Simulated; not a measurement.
AuBr: rattling a relaxed structure

The structure comes from a generated guess, relaxed at this level; another structure or a mixture of phases may lie lower.

Theory: DFT PBE+D3(BJ), scalar-relativistic, plane waves, PAW. Cutoff 420 eV; k points 8×8×4 on the computed 4-atom cell (Γ-centred); Gaussian smearing, width 0.02 eV; no spin polarisation.

The cell below (4 atoms, space group Cmme (No. 67)) is relaxed within its symmetry.

```cif
data_structure
_symmetry_space_group_name_H-M 'P 1'
_symmetry_Int_Tables_number 1
_cell_length_a 4.1821
_cell_length_b 4.1821
_cell_length_c 6.3230
_cell_angle_alpha 90.000
_cell_angle_beta 90.000
_cell_angle_gamma 91.568
_cell_volume 110.55
loop_
_atom_site_label
_atom_site_type_symbol
_atom_site_fract_x
_atom_site_fract_y
_atom_site_fract_z
_atom_site_occupancy
Au1 Au 0.00000 0.50000 0.00000 1
Au2 Au 0.50000 0.00000 0.00000 1
Br1 Br 0.75000 0.25000 0.31898 1
Br2 Br 0.25000 0.75000 0.68102 1
```

For the test a repeat of it with 8 atoms (edges 4.18, 6.32, 8.36 Å) was strained at random (σ = 1.5 % a component), the atoms were moved at random (σ = 0.15 Å), and all was relaxed again on a coarse 4×2×2 mesh (in the run’s order of axes) with 0.10 eV smearing, with no symmetry imposed.

These runs have no spin–orbit coupling, which can matter for Au.

Question: Does it come back?

Answer: It returns, within 1 meV/atom of the unmoved cell on that mesh and with the same symmetry when read at 0.1 Å (P1 at 0.01 Å, so small strains and shifts remain). So it is stable against the distortions that fit this cell and that this random move excites. Modes that don't fit the cell aren't tested.

Wall times, where recorded: PBE+D3(BJ) single point (8 atoms), 5.6 s; PBE+D3(BJ) cell relaxation (2 runs, 4 to 8 atoms), 17 to 43 s each. They ran on one thread of Intel Xeon Platinum 8488C (Sapphire Rapids). Launch command: `dft run input.yaml --threads 1 --pin off --max-ram 2560MiB --backend cpu --events-out ev --progress --plain --runs-dir out`. Each time covers all that its run computed. The hosts were shared, so the times are rough. The program was a development build.
